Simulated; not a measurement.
The cell is a free-standing 1T monolayer of PbO2; cell and atoms were relaxed with r2SCAN. The sheet's in-plane cell has a = 3.369 Å, b = 3.369 Å (γ = 120.0°), and its outermost atoms lie 2.08 Å apart along the normal. Pb has 6 O at 2.21 Å; O has 3 Pb at 2.21 Å.

```cif
data_structure
_symmetry_space_group_name_H-M 'P 1'
_symmetry_Int_Tables_number 1
_cell_length_a 3.3690
_cell_length_b 3.3690
_cell_length_c 28.7888
_cell_angle_alpha 90.000
_cell_angle_beta 90.000
_cell_angle_gamma 120.000
_cell_volume 282.98
loop_
_atom_site_label
_atom_site_type_symbol
_atom_site_fract_x
_atom_site_fract_y
_atom_site_fract_z
_atom_site_occupancy
Pb1 Pb 0.00000 0.00000 0.31262 1
O1 O 0.33333 0.66667 0.34875 1
O2 O 0.66667 0.33333 0.27649 1
```
Periodic in the plane only; c spans the vacuum.

The questions ask for values computed with an electronic-structure code on this geometry. Values at 0 K without nuclear motion; no magnetic order is allowed, and the phase may be a hypothetical one.

(1) Is there a gap with r2SCAN, and of what kind?

(2) How does the gap change from r2SCAN to PBE (12×12×1)?

(3) Estimate the gap with PBE0 on 6×6×1.

(4) Order these levels by the gap that they give, smallest first.
A. PBE0
B. Hartree-Fock
C. r2SCAN
D. HSE06
E. PBE
F. r2SCAN0
G. LDA

(5) What do these levels agree on?

Results:

(1) The r2SCAN gap is indirect, 1.73 eV (k = (0.177, 0.406, 0) to Γ), below the direct gap of 2.00 eV at Γ.

(2) With PBE the valence top lies at M–K (0.50 of the way from M) and the conduction bottom at Γ, 1.44 eV higher; the smallest vertical gap, at Γ, is 1.75 eV. The gap differs by -0.29 eV from r2SCAN's.

(3) The PBE0 gap is indirect, 3.24 eV (M to Γ), below the direct gap of 3.45 eV at Γ. The gap differs by +1.51 eV from r2SCAN's.

(4) G (1.37 eV), E (1.44 eV), C (1.73 eV), D (2.52 eV), A (3.24 eV), F (3.42 eV), B (9.59 eV).

(5) r2SCAN covers 27 % of the step from PBE to HSE06. Among these functionals the gap stays indirect.

Where an edge lies off the special points, it is a point of the mesh or the k point where a search put PBE's edge or least direct gap, reused for the other functionals, whose own edges may lie a little apart.

Coordinates of k points refer to the reciprocal vectors of the primitive cell of the runs.

The meshes of the hybrids are coarse, so their gaps aren't converged to the digits shown.

Timing: 11 timed runs behind this (inputs of 3 atoms) took 3.5 to 68 s of wall time each (median 19 s), on 2 threads of AMD EPYC 7R13 (Zen 3), plus one NVIDIA H100 GPU for 8 of the runs. Among them: LDA single point, 3.5 s on 2 threads; PBE band structure, 4.3 s on 2 threads; r2SCAN relaxation, 13 s on one NVIDIA H100 GPU, with 2 threads; PBE0 single point, 19 s on one NVIDIA H100 GPU, with 2 threads; PBE relaxation, 43 s on one NVIDIA H100 GPU, with 2 threads; r2SCAN0 single point, 53 s on one NVIDIA H100 GPU, with 2 threads. The times give a sense of scale, and aren't a controlled comparison. The hosts were shared, and the program was a development build.
